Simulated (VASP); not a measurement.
# InGaAs2 (P-4m2) in VASP: further runs

The runs below take InGaAs2 through relaxation of cell and atoms, with LDA, PBEsol, PBE.

Everything below comes from runs of VASP 6.6.1. Logs are shortened: lines on timing, memory, paths and dates and some standing lists are left out, and cuts for length are marked.

### 1 Starting point

It takes space group P-4m2 (No. 115, tetragonal). The conventional cell has a = 4.144 Å, b = 4.144 Å, c = 5.860 Å, α = 90.00°, β = 90.00°, γ = 90.00°. Ga (site symmetry -4m2) is surrounded by 4 As at 2.54 Å. In (site symmetry -4m2) has 4 As at 2.54 Å as nearest neighbours. As (site symmetry 2mm) has 2 Ga at 2.54 Å and 2 In at 2.54 Å as nearest neighbours.

The cell comes from a database or a generator and needn't be the stable form of this composition.

### 2 Relaxation of cell and atoms, LDA

The input, INCAR:

```
SYSTEM = InGaAs2
ALGO = Fast
EDIFF = 1E-6
EDIFFG = -0.005
ENCUT = 520
IBRION = 2
ISIF = 3
ISMEAR = 0
LASPH = .TRUE.
LCHARG = .FALSE.
LREAL = .FALSE.
LWAVE = .FALSE.
NELM = 100
NSW = 60
PREC = Accurate
SIGMA = 0.03
```

The input, KPOINTS:

```
k-points
0
G
  4 4 4
  0 0 0
```

The input, POSCAR:

```
InGaAs2
1.0
    0.0000000000      5.8600000000      5.8600000000
    5.8600000000      0.0000000000      5.8600000000
    5.8600000000      5.8600000000      0.0000000000
Ga In As
4 4 8
Direct
    0.0000000000      0.0000000000      0.0000000000
    0.0000000000      0.5000000000      0.0000000000
    0.5000000000      0.0000000000      0.5000000000
    0.5000000000      0.5000000000      0.5000000000
    0.0000000000      0.0000000000      0.5000000000
    0.0000000000      0.5000000000      0.5000000000
    0.5000000000      0.0000000000      0.0000000000
    0.5000000000      0.5000000000      0.0000000000
    0.1250000000      0.1250000000      0.1250000000
    0.1250000000      0.1250000000      0.6250000000
    0.1250000000      0.6250000000      0.1250000000
    0.1250000000      0.6250000000      0.6250000000
    0.6250000000      0.1250000000      0.1250000000
    0.6250000000      0.1250000000      0.6250000000
    0.6250000000      0.6250000000      0.1250000000
    0.6250000000      0.6250000000      0.6250000000
```

Potentials or basis: VASP PAW LDA potentials, release 64 (Ga_d, In_d, As).

The run is started by

```
$ cat potpaw_LDA.64/Ga_d/POTCAR potpaw_LDA.64/In_d/POTCAR potpaw_LDA.64/As/POTCAR > POTCAR
$ mpirun -np 1 vasp_std > vasp.out
```

OUTCAR:

```text
SYSTEM = InGaAs2
   EDIFF = 1E-6
   EDIFFG = -0.005
   ENCUT = 520
   IBRION = 2
   ISIF = 3
   ISMEAR = 0
   LASPH = .TRUE.
   LREAL = .FALSE.
   NELM = 100
   NSW = 60
   PREC = Accurate

 ion  position               nearest neighbor table
   1  0.000  0.000  0.000-   9 2.54  10 2.54  11 2.54  13 2.54
   2  0.000  0.500  0.000-   9 2.54  11 2.54  12 2.54  15 2.54
   3  0.500  0.000  0.500-  10 2.54  13 2.54  14 2.54  16 2.54
   4  0.500  0.500  0.500-  12 2.54  14 2.54  15 2.54  16 2.54
   5  0.000  0.000  0.500-   9 2.54  10 2.54  12 2.54  14 2.54
   6  0.000  0.500  0.500-  10 2.54  11 2.54  12 2.54  16 2.54
[... 8 lines left out ...]
  15  0.625  0.625  0.125-   2 2.54   4 2.54   7 2.54   8 2.54
  16  0.625  0.625  0.625-   3 2.54   4 2.54   6 2.54   8 2.54

  LATTYP: Found a face centered cubic cell.
 ALAT       =    11.7200000000

  Lattice vectors:

 A1 = (   0.0000000000,   5.8600000000,   5.8600000000)
 A2 = (   5.8600000000,   0.0000000000,   5.8600000000)
 A3 = (   5.8600000000,   5.8600000000,   0.0000000000)

Analysis of symmetry for initial positions (statically):
=====================================================================
 Subroutine PRICEL returns following result:

  LATTYP: Found a simple tetragonal cell.
 ALAT       =     4.1436457378
 C/A-ratio  =     1.4142135624

  Lattice vectors:

 A1 = (  -2.9300000000,   0.0000000000,  -2.9300000000)
 A2 = (  -2.9300000000,   0.0000000000,   2.9300000000)
 A3 = (   0.0000000000,   5.8600000000,   0.0000000000)

   4 primitive cells build up your supercell.

 Routine SETGRP: Setting up the symmetry group for a
 face centered cubic supercell.

 Subroutine GETGRP returns: Found  8 space group operations
 (whereof  8 operations were pure point group operations)
 out of a pool of 48 trial point group operations.

The static configuration has the point symmetry D_2d.

Analysis of symmetry for dynamics (positions and initial velocities):
=====================================================================
 Subroutine PRICEL returns following result:

  LATTYP: Found a simple tetragonal cell.
 ALAT       =     4.1436457378
 C/A-ratio  =     1.4142135624

  Lattice vectors:

 A1 = (  -2.9300000000,   0.0000000000,  -2.9300000000)
 A2 = (  -2.9300000000,   0.0000000000,   2.9300000000)
 A3 = (   0.0000000000,   5.8600000000,   0.0000000000)

   4 primitive cells build up your supercell.

 Routine SETGRP: Setting up the symmetry group for a
 face centered cubic supercell.

 Subroutine GETGRP returns: Found  8 space group operations
 (whereof  8 operations were pure point group operations)
 out of a pool of 48 trial point group operations.

The dynamic configuration has the point symmetry D_2d.

 Subroutine INISYM returns: Found  8 space group operations
 (whereof  8 operations are pure point group operations),
 and found     4 'primitive' translations

----------------------------------------------------------------------------------------

                                     Primitive cell

  volume of cell :     100.6150

  direct lattice vectors                    reciprocal lattice vectors
    -2.930000000  0.000000000 -2.930000000    -0.170648464  0.000000000 -0.170648464
    -2.930000000  0.000000000  2.930000000    -0.170648464  0.000000000  0.170648464
     0.000000000  5.860000000  0.000000000     0.000000000  0.170648464  0.000000000

  length of vectors
     4.143645738  4.143645738  5.860000000     0.241333372  0.241333372  0.170648464

  position of ions in fractional coordinates (direct lattice)
     0.000000000  0.000000000  0.000000000
     0.500000000  0.500000000  0.500000000
     0.500000000  1.000000000  0.250000000
     0.000000000  0.500000000  0.750000000

  ion indices of the primitive-cell ions
   primitive index   ion index
                 1           1
                 2           5
                 3           9
                 4          10

----------------------------------------------------------------------------------------

 KPOINTS: k-points

Automatic generation of k-mesh.
 Grid dimensions read from file:
 generate k-points for:    4    4    4

 Generating k-lattice:

  Cartesian coordinates                     Fractional coordinates (reciprocal lattice)
    -0.021331058  0.021331058  0.021331058     0.250000000  0.000000000  0.000000000
     0.021331058 -0.021331058  0.021331058     0.000000000  0.250000000  0.000000000
     0.021331058  0.021331058 -0.021331058     0.000000000  0.000000000  0.250000000

  Length of vectors
     0.036946476  0.036946476  0.036946476

  Shift w.r.t. Gamma in fractional coordinates (k-lattice)
     0.000000000  0.000000000  0.000000000

 Subroutine IBZKPT returns following result:
 ===========================================

 Found     13 irreducible k-points:

 Following reciprocal coordinates:
            Coordinates               Weight
  0.000000  0.000000  0.000000      1.000000
  0.250000  0.000000  0.000000      8.000000
  0.500000  0.000000  0.000000      4.000000
  0.250000  0.250000  0.000000      4.000000
  0.250000  0.000000  0.250000      2.000000
  0.500000  0.250000  0.000000     16.000000
  0.250000  0.000000  0.500000      8.000000
 -0.250000  0.250000  0.000000      8.000000
  0.250000  0.000000 -0.250000      4.000000
  0.500000  0.500000  0.000000      2.000000
  0.500000  0.000000  0.500000      1.000000
 -0.250000  0.500000  0.250000      2.000000
  0.250000 -0.250000  0.500000      4.000000
   k-points           NKPTS =     13   k-points in BZ     NKDIM =     13   number of bands    NBANDS=     86
   number of dos      NEDOS =    301   number of ions     NIONS =     16
   total plane-waves  NPLWV = 262144
   dimension x,y,z NGX =    64 NGY =   64 NGZ =   64
   dimension x,y,z NGXF=   128 NGYF=  128 NGZF=  128
   ions per type =               4   4   8
   NGX,Y,Z   is equivalent  to a cutoff of  12.84, 12.84, 12.84 a.u.
   NGXF,Y,Z  is equivalent  to a cutoff of  25.68, 25.68, 25.68 a.u.
 SYSTEM =  InGaAs2
   PREC   = accura    normal or accurate (medium, high low for compatibility)
   ISTART =      0    job   : 0-new  1-cont  2-samecut
   ICHARG =      2    charge: 1-file 2-atom 10-const
   ISPIN  =      1    spin polarized calculation?
   LNONCOLLINEAR =      F non collinear calculations
   LSORBIT =      F    spin-orbit coupling
   LASPH  =      T    aspherical Exc in radial PAW
   ENCUT  =  520.0 eV  38.22 Ry    6.18 a.u.  15.41 15.41 15.41*2*pi/ulx,y,z
   NELM   =    100;   NELMIN=  2; NELMDL= -5     # of ELM steps
   EDIFF  = 0.1E-05   stopping-criterion for ELM
   LREAL  =      F    real-space projection
   EDIFFG = -.5E-02   stopping-criterion for IOM
   NSW    =     60    number of steps for IOM
   IBRION =      2    ionic relax: 0-MD 1-quasi-New 2-CG
   NFREE  =      1    steps in history (QN), initial steepest desc. (CG)
   ISIF   =      3    stress and relaxation
   ISYM   =      2    0-nonsym 1-usesym 2-fastsym
   POTIM  = 0.5000    time-step for ionic-motion
   TEBEG  =    0.0;   TEEND  =   0.0 temperature during run
   PSTRESS=    0.0 pullay stress
   NELECT =     144.0000    total number of electrons
   NUPDOWN=      -1.0000    fix difference up-down
   EMIN   =  10.00;   EMAX   =-10.00  energy-range for DOS
   EFERMI =   0.00;   METHOD = LEGACY
   ISMEAR =     0;   SIGMA  =   0.03  broadening in eV -4-tet -1-fermi 0-gaus
   EFERMI_NEDOS =   21; number of points for ismear=-14 and -15
   IALGO  =     68    algorithm
   IMIX   =      4    mixing-type and parameters
     AMIX     =   0.40;   BMIX     =  1.00
     AMIX_MAG =   1.60;   BMIX_MAG =  1.00
  volume/ion in A,a.u.               =      25.15       169.75
  Fermi-wavevector in a.u.,A,eV,Ry     =   1.162219  2.196276 18.378117  1.350753
  Thomas-Fermi vector in A             =   2.298783
   LORBIT       =      0    0 simple, 1 ext, 2 COOP (PROOUT), +10 PAW based schemes
   GGA     = CA    functional components
   LHFCALC =     F    Hartree Fock is set to
   AEXX    =    0.0000 exact exchange contribution
   IVDW    =     0    specifies the selected vdW correction
   LEPSILON=     F    determine dielectric tensor
   LRPA    =     F    only Hartree local field effects (RPA)
 conjugate gradient relaxation of ions
 non-spin polarized calculation
 RMM-DIIS sequential band-by-band and
 Gauss-broadening in eV      SIGMA  =   0.03
  energy-cutoff  :      520.00
  volume of cell :      402.46
 maximum number of plane-waves:     10882
 NGX is ok and might be reduce to    64
   NGX = 31   NGY = 31   NGZ = 31

--------------------------------------- Ionic step        1  -------------------------------------------

 number of electron     144.0000012 magnetization

 Free energy of the ion-electron system (eV)
  ---------------------------------------------------
  ext. energy  EPLUGINS =         0.00000000
  ---------------------------------------------------
  free energy    TOTEN  =       -73.69833363 eV

  energy without entropy =      -73.69761341  energy(sigma->0) =      -73.69797352

 E-fermi :   4.1111     XC(G=0):  -9.6352

 val. band max:        4.1033135741   @ k =   0.0000   0.0000   0.0000
 cond. band min:       4.5065459058   @ k =   0.0000   0.0000   0.0000
 fundamental gap:      0.4032323317
 Fermi energy:         4.1111351758

 k-point     1 :       0.0000    0.0000    0.0000
  band No.  band energies     occupation
      1     -10.8208      2.00000
      2     -10.8186      2.00000
      3     -10.8186      2.00000
      4     -10.8083      2.00000
      5     -10.8083      2.00000
      6     -10.7855      2.00000
[... 1120 lines left out ...]
     83       7.4420      0.00000
     84       7.5068      0.00000
 [bands above 84 left out]

------------------------ aborting loop because EDIFF is reached ----------------------------------------

  FORCE on cell =-STRESS in cart. coord.  units (eV):
  Direction    XX          YY          ZZ          XY          YZ          ZX
  --------------------------------------------------------------------------------------
  -------------------------------------------------------------------------------------
  Total       -0.8540768     -1.1297567     -0.8540768      0.0000000      0.0000000     -0.0000000
  in kB       -3.4000451     -4.4975154     -3.4000451      0.0000000      0.0000000     -0.0000000
  external PRESSURE =      -3.7658685 kB  Pullay stress =       0.0000000 kB
[... 131 lines left out ...]
  FREE ENERGIE OF THE ION-ELECTRON SYSTEM (eV)
  ---------------------------------------------------
  free  energy   TOTEN  =       -74.3241306125 eV

  energy  without entropy=      -74.3236016848  energy(sigma->0) =      -74.32386615

[... ionic steps 4 to 9 ...]

--------------------------------------- Ionic step       10  -------------------------------------------

 number of electron     143.9999961 magnetization

------------------------ aborting loop because EDIFF is reached ----------------------------------------

  FORCE on cell =-STRESS in cart. coord.  units (eV):
  Direction    XX          YY          ZZ          XY          YZ          ZX
  --------------------------------------------------------------------------------------
  -------------------------------------------------------------------------------------
  Total       -0.0288719     -0.0464392     -0.0288719      0.0000000      0.0000000      0.0000000
  in kB       -0.1171185     -0.1883797     -0.1171185      0.0000000      0.0000000      0.0000000
  external PRESSURE =      -0.1408723 kB  Pullay stress =       0.0000000 kB
[... 85 lines left out ...]
  energy  without entropy=      -74.3282170461  energy(sigma->0) =      -74.32848151

--------------------------------------- Ionic step       12  -------------------------------------------

 number of electron     143.9999960 magnetization

 Free energy of the ion-electron system (eV)
  ---------------------------------------------------
  ext. energy  EPLUGINS =         0.00000000
  ---------------------------------------------------
  free energy    TOTEN  =       -74.32874767 eV

  energy without entropy =      -74.32821874  energy(sigma->0) =      -74.32848321

 E-fermi :   4.3285     XC(G=0):  -9.7217

 val. band max:        4.3284954877   @ k =   0.0000   0.0000   0.0000
 cond. band min:       4.3284956140   @ k =   0.0000   0.0000   0.0000
 fundamental gap:      0.0000001263
 Fermi energy:         4.3284955508

 k-point     1 :       0.0000    0.0000    0.0000
  band No.  band energies     occupation
      1     -10.7714      2.00000
      2     -10.7570      2.00000
      3     -10.7570      2.00000
      4     -10.7532      2.00000
      5     -10.7532      2.00000
      6     -10.7310      2.00000
[... 1120 lines left out ...]
     83       7.6495      0.00000
     84       7.8742      0.00000
 [bands above 84 left out]

------------------------ aborting loop because EDIFF is reached ----------------------------------------

  FORCE on cell =-STRESS in cart. coord.  units (eV):
  Direction    XX          YY          ZZ          XY          YZ          ZX
  --------------------------------------------------------------------------------------
  -------------------------------------------------------------------------------------
  Total       -0.0021945     -0.0089527     -0.0021945      0.0000000     -0.0000000      0.0000000
  in kB       -0.0089043     -0.0363266     -0.0089043      0.0000000     -0.0000000      0.0000000
  external PRESSURE =      -0.0180450 kB  Pullay stress =       0.0000000 kB
[... 31 lines left out ...]
  FREE ENERGIE OF THE ION-ELECTRON SYSTEM (eV)
  ---------------------------------------------------
  free  energy   TOTEN  =       -74.3287476697 eV

  energy  without entropy=      -74.3282187419  energy(sigma->0) =      -74.32848321

 reached required accuracy - stopping structural energy minimisation
```

Wall time 60 min (1 thread of Intel Xeon Platinum 8488C (Sapphire Rapids), shared host); peak memory 0.64 GiB.

What came out:

| Quantity | Value |
| --- | --- |
| Free energy | -74.3287 eV |
| Relaxed volume | 24.68 Å³/atom |
| Relaxed cell | a = 8.246 Å, b = 8.212 Å, c = 8.246 Å, α = 60.14°, β = 59.73°, γ = 60.14° |
| Space group after relaxing (to 0.05 Å) | P-4m2 (No. 115) |
| Energy gained by relaxing | 39.4 meV/atom |
| Ionic steps | 12 |
| Pressure after relaxing | 0.0 GPa |
| Band gap on the k mesh | none (metal or under the smearing width) |

Forces in eV/Å, atoms in the order of the input:
```
Ga   0.000  0.000  0.000
Ga   0.000  0.000  0.000
Ga   0.000  0.000  0.000
Ga   0.000  0.000  0.000
In   0.000  0.000  0.000
In   0.000  0.000  0.000
In   0.000  0.000  0.000
In   0.000  0.000  0.000
As   0.000  0.003  0.000
As   0.000 -0.003  0.000
As   0.000  0.003  0.000
As   0.000 -0.003  0.000
As   0.000 -0.003  0.000
As   0.000  0.003  0.000
As   0.000 -0.003  0.000
As   0.000  0.003  0.000
```

The path:
```csv
step,energy change (eV),largest force (eV/Å),pressure (GPa),volume (Å³)
1,0.0000,1.3081,-0.38,402.46
2,-0.4920,0.6063,-0.41,399.03
3,-0.6258,0.0345,-0.19,396.00
4,-0.6261,0.0063,-0.21,396.13
5,-0.6286,0.0044,0.18,393.97
6,-0.6287,0.0047,0.13,394.18
7,-0.6302,0.0054,0.04,394.68
8,-0.6304,0.0057,0.00,394.92
9,-0.6304,0.0057,-0.01,394.94
10,-0.6304,0.0058,-0.01,394.97
11,-0.6304,0.0011,0.05,394.81
12,-0.6304,0.0026,0.00,394.86
```

Final structure:
```yaml
crystal:
  lattice:
    - [0.00000, 5.85461, 5.80707]
    - [5.80707, 0.00000, 5.80707]
    - [5.80707, 5.85461, 0.00000]
  atoms:
    - { symbol: Ga, position: [0.00000, 0.00000, 0.00000] }
    - { symbol: Ga, position: [0.00000, 0.50000, 0.00000] }
    - { symbol: Ga, position: [0.50000, 0.00000, 0.50000] }
    - { symbol: Ga, position: [0.50000, 0.50000, 0.50000] }
    - { symbol: In, position: [0.00000, 0.00000, 0.50000] }
    - { symbol: In, position: [0.00000, 0.50000, 0.50000] }
    - { symbol: In, position: [0.50000, 0.00000, 0.00000] }
    - { symbol: In, position: [0.50000, 0.50000, 0.00000] }
    - { symbol: As, position: [0.11507, 0.13493, 0.11507] }
    - { symbol: As, position: [0.13493, 0.11507, 0.63493] }
    - { symbol: As, position: [0.11507, 0.63493, 0.11507] }
    - { symbol: As, position: [0.13493, 0.61507, 0.63493] }
    - { symbol: As, position: [0.63493, 0.11507, 0.13493] }
    - { symbol: As, position: [0.61507, 0.13493, 0.61507] }
    - { symbol: As, position: [0.63493, 0.61507, 0.13493] }
    - { symbol: As, position: [0.61507, 0.63493, 0.61507] }
```

[end of part 1 of 3]
